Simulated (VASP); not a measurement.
Set up this calculation in VASP 6.6.1, as the native input.

| Quantity | Value |
| --- | --- |
| Task | single point |
| Functional | revPBE |
| Potentials or basis | VASP PAW PBE potentials, release 64 (H, I, O) |
| Cutoff | 520 eV |
| k mesh | 5 × 3 × 3, shifted |
| Occupations | gaussian, width 0.1583 eV |
| Spin | no spin polarisation |
| Dipole correction | no |
| Further INCAR settings | ALGO = Fast; EDIFF = 1e-06; NBANDS = 31 |

The structure of HI2O lies in POSCAR:

```
HI2O
1.0
    0.0046170000      3.6581680000      0.0079350000
    7.2826000000     -1.8199380000     -0.0161510000
    1.8919470000     -0.0124310000     -6.8309120000
H I O
2 4 2
Direct
    0.9991400000      0.9925800000      0.7057660000
    0.9823180000      0.0032390000      0.2888160000
    0.1738930000      0.2669790000      0.9328860000
    0.8712730000      0.7516530000      0.0705100000
    0.1373270000      0.3153250000      0.4144660000
    0.8196820000      0.6971990000      0.5793760000
    0.5061330000      0.9947090000      0.6997920000
    0.5113550000      0.9952180000      0.2854160000
```

The cell was built by a generator and needn't be a form met in nature.

The input as run:

INCAR

```
PREC = Accurate
ENCUT = 520
EDIFF = 1E-6
ISMEAR = 0
SIGMA = 0.1583
LREAL = False
LASPH = True
NELM = 100
ALGO = Fast
ISIF = 2
LWAVE = False
LCHARG = False
GGA = RE
NBANDS = 31
```

KPOINTS

```
Automatic mesh
0
Gamma
  5 3 3
  0.5 0.5 0.5
```

Potentials or basis: VASP PAW PBE potentials, release 64 (H, I, O).

The run is started by

```sh
$ cat potpaw_PBE.64/H/POTCAR potpaw_PBE.64/I/POTCAR potpaw_PBE.64/O/POTCAR > POTCAR
$ mpirun -np 1 vasp_std > vasp.out
```

It gave:

The pressure is -4.9 GPa. The largest force is 1.839 eV/Å and the band gap on the k mesh is none (metal or under the smearing width).

Caveat: the PAW data sets were made with another functional, which shifts forces and pressure a little.

Wall time 98 s on 1 thread of Intel(R) Xeon(R) 6975P-C (Granite Rapids) (shared host), peak memory 0.34 GiB.
